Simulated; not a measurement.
These are results of DFT PBE, scalar-relativistic, plane waves, PAW, and for the lanthanide a 4f-in-core norm-conserving potential, in the program, not measurements. All cells share a 660 eV cutoff and Γ-centred k meshes spaced about 0.3 Å⁻¹ or finer (0.25 for metals, 2π included). No spin polarisation in the final relaxations.

All energies are static (0 K, no zero-point motion). All come from trial cells, and lower structures may exist.

Problem. These unrelaxed guesses for NdBi₂S₃ are each relaxed within their symmetry. Order them by the energy at which they end, lowest first.
A.

```xyz
6
Lattice="4.4338 -2.5555 0.0000 4.4338 2.5555 0.0000 -0.0143 0.0000 8.1729" Properties=species:S:1:pos:R:3 pbc="T T T"
Nd    0.0000    0.0000    0.0000
Bi    2.9585    0.0000    2.0869
Bi    5.8949    0.0000    6.0860
S     2.9330    0.0000    5.2774
S     5.9203    0.0000    2.8954
S    -0.0072    0.0000    4.0864
```

B.

```xyz
6
Lattice="3.6654 0.0000 0.0000 0.0000 3.6654 0.0000 0.0000 0.0000 11.2347" Properties=species:S:1:pos:R:3 pbc="T T T"
Nd    0.0000    0.0000    0.0000
Bi    0.0000    0.0000    3.8117
Bi    0.0000    0.0000    7.4230
S     1.8327    1.8327    2.0417
S     1.8327    1.8327    5.6174
S     1.8327    1.8327    9.1930
```

C.

```xyz
6
Lattice="-3.0324 3.0324 4.6448 3.0324 -3.0324 4.6448 3.0324 3.0324 -4.6448" Properties=species:S:1:pos:R:3 pbc="T T T"
Nd    0.0000    0.0000    0.8235
Bi    0.0000    3.0324    3.9771
Bi    3.0324    0.0000    3.9771
S     0.0000    3.0324    1.0803
S     3.0324    0.0000    1.0803
S     0.0000    0.0000    7.7457
```

Solution. C (ends in I4mm, 0 meV/atom), A (ends in P-3m1, 99 meV/atom), B (ends in P4/mmm, 135 meV/atom).

Spin–orbit coupling, which can matter for Bi, is left out. In I4mm, P-3m1, P4/mmm an odd number of valence electrons (the lanthanide is held trivalent, its 4f shell in the core) allows no gap without spin; another valence of the lanthanide, a larger cell or a magnetic state could open one. With atoms moved at random, I4mm (by 5 meV/atom) fell into a lower structure. Without a clear test, and held by symmetry: P-3m1 and P4/mmm. Some candidate types were left out of the draw beforehand, so a known form may be missing.

The lanthanide is trivalent by construction, without f bands, f moments or other valences.

Timing: 6 of the runs behind this (PBE cell relaxation; inputs of 6 atoms) took 13 to 84 s of wall time each (median 43 s), on one thread of AMD EPYC 9R45 (Zen 5). Launch command: `dft run input.yaml --threads 1 --pin off --max-ram 2816MiB --backend cpu --events-out ev --progress --plain --runs-dir out`. The hosts were shared, so the times are rough. The program was a development build.
